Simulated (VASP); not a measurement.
# CdTe, elastic tensor from stress against strain: which settings are enough?

CdTe, F-43m (no. 216), 2 atoms in the cell. PBEsol, elastic tensor from stress against strain; PAW potentials Te, Cd (PBE set). VASP 6.6.1.

Wanted: bulk modulus within 1.5 %; shear modulus within 3 %; lowest eigenvalue of the elastic tensor within 5 %.

Geometry: relaxed with this functional.

The series start from Plane-wave cutoff (eV): 410; k mesh: 6x6x6; Strain step: 0.005; SCF threshold (eV): 1e-7; Ions under strain: relaxed at each strain. Each series keeps the choices made before it, and each single choice may use up half of a tolerance. Times cover all steps of a run.

## Plane-wave cutoff (eV)

| Plane-wave cutoff (eV) | Bulk modulus (GPa) | Shear modulus (GPa) | Lowest eigenvalue of the elastic tensor (GPa) |
|---|---|---|---|
| 280 | 40.73 | 13.8 | 16.55 |
| 320 | 41.24 | 14.21 | 17.47 |
| 360 | 40.99 | 14.08 | 17.23 |
| 410 | 41.16 | 14.18 | 17.31 |
| 500 (reference) | 41.34 | 14.11 | 17.28 |

Chosen: 410, the loosest value from which every tighter one stays within half of the tolerance.

## k mesh

| k mesh | Bulk modulus (GPa) | Shear modulus (GPa) | Lowest eigenvalue of the elastic tensor (GPa) |
|---|---|---|---|
| 4x4x4 | 41.85 | 14.07 | 17.45 |
| 6x6x6 | 41.16 | 14.18 | 17.31 |
| 8x8x8 | 41 | 14.08 | 17 |
| 10x10x10 (reference) | 41.04 | 14.1 | 17.03 |

Chosen: 6x6x6.

## Strain step

| Strain step | Bulk modulus (GPa) | Shear modulus (GPa) | Lowest eigenvalue of the elastic tensor (GPa) |
|---|---|---|---|
| 0.005 | 41.16 | 14.18 | 17.31 |
| 0.0025 | 41.19 | 13.93 | 17.21 |
| 0.01 | 41.14 | 14.22 | 17.22 |
| 0.02 | 41.12 | 14.18 | 17.13 |
| 0.04 | 41.31 | 14.14 | 16.92 |

Chosen: 0.005.

## SCF threshold (eV)

| SCF threshold (eV) | Bulk modulus (GPa) | Shear modulus (GPa) | Lowest eigenvalue of the elastic tensor (GPa) |
|---|---|---|---|
| 0.001 | 41.28 | 14.33 | 17.41 |
| 0.0001 | 41.28 | 14.32 | 17.41 |
| 1e-5 | 41.15 | 14.6 | 17.31 |
| 1e-7 (reference) | 41.16 | 14.18 | 17.31 |

Chosen: 1e-7; the next looser run is off by more than half of the tolerance, so convergence isn't shown beyond this value.

## Ions under strain

| Ions under strain | Bulk modulus (GPa) | Shear modulus (GPa) | Lowest eigenvalue of the elastic tensor (GPa) |
|---|---|---|---|
| relaxed at each strain | 41.16 | 14.18 | 17.31 |
| clamped | 41.16 | 20.93 | 17.31 |

Chosen: relaxed at each strain.

## All choices together

| Input | Bulk modulus (GPa) | Shear modulus (GPa) | Lowest eigenvalue of the elastic tensor (GPa) | Time (s) |
|---|---|---|---|---|
| program defaults, k mesh 4x4x4 (naive) | 42.43 | 13.21 | 16.07 | 14 |
| chosen settings | 41.16 | 14.18 | 17.31 | 41 |
| reference settings throughout | 41.24 | 14.07 | 17.1 | 110 |

The chosen settings stay within the tolerance of the reference run, but the reference itself isn't shown to be converged in: SCF threshold (eV).

## The input

INCAR:
```
PREC = Accurate
ENCUT = 410
EDIFF = 1E-7
ISMEAR = 0
SIGMA = 0.02
LREAL = F
LASPH = T
ALGO = Normal
NELM = 120
LWAVE = F
LCHARG = F
GGA = PS
ISIF = 2
KPAR = 4
IBRION = 2
NSW = 30
EDIFFG = -0.002
```

KPOINTS:
```
Automatic mesh
0
Gamma
  6 6 6
  0 0 0
```

POSCAR.step1:
```
CdTe
 1.0000000000000000
     0.0000000000000000    3.2489395727696415    3.2489395727696415
     3.2326948749057931    0.0000000000000000    3.2489395727696415
     3.2326948749057931    3.2489395727696415    0.0000000000000000
 Te  Cd
   1   1
Direct
  0.7500000000000001  0.7499999999999998  0.7499999999999999
  0.0000000000000000  0.0000000000000000  0.0000000000000000
```

POSCAR.step2:
```
CdTe
 1.0000000000000000
     0.0000000000000000    3.2489395727696415    3.2489395727696415
     3.2651842706334895    0.0000000000000000    3.2489395727696415
     3.2651842706334895    3.2489395727696415    0.0000000000000000
 Te  Cd
   1   1
Direct
  0.7500000000000002  0.7500000000000001  0.7499999999999998
  0.0000000000000000  0.0000000000000000 -0.0000000000000000
```

POSCAR.step3:
```
CdTe
 1.0000000000000000
     0.0000000000000000    3.2408172238377175    3.2408172238377175
     3.2489395727696415   -0.0081223489319241    3.2489395727696415
     3.2489395727696415    3.2489395727696415   -0.0081223489319241
 Te  Cd
   1   1
Direct
  0.7500000000000002  0.7499999999999998  0.7499999999999998
  0.0000000000000000  0.0000000000000000  0.0000000000000000
```

POSCAR.step4:
```
CdTe
 1.0000000000000000
     0.0000000000000000    3.2570619217015655    3.2570619217015655
     3.2489395727696415    0.0081223489319241    3.2489395727696415
     3.2489395727696415    3.2489395727696415    0.0081223489319241
 Te  Cd
   1   1
Direct
  0.7500000000000000  0.7499999999999999  0.7499999999999998
  0.0000000000000000  0.0000000000000000 -0.0000000000000000
```

Commands (each step's output is kept before the next begins):
```
cat potpaw_PBE.64/Te/POTCAR potpaw_PBE.64/Cd/POTCAR > POTCAR
cp POSCAR.step1 POSCAR
mpirun -np 4 vasp_std > vasp.out
rm WAVECAR CHG
cp POSCAR.step2 POSCAR
mpirun -np 4 vasp_std > vasp.out
rm WAVECAR CHG
cp POSCAR.step3 POSCAR
mpirun -np 4 vasp_std > vasp.out
rm WAVECAR CHG
cp POSCAR.step4 POSCAR
mpirun -np 4 vasp_std > vasp.out
```

Limits: the cell was relaxed beforehand at a higher cutoff and on a dense mesh; whether these settings would do for relaxing it wasn't tried.

The chosen input took VASP 6.6.1 41 s on 4 cores (Intel Xeon Platinum 8488C (Sapphire Rapids)), a shared host.

## An input that fails: stress not computed (ISIF 0)

It runs to its end, but its output holds no elastic tensor.

Changes against the starting input:
```
(all steps)
- ISIF = 2
+ ISIF = 0
```
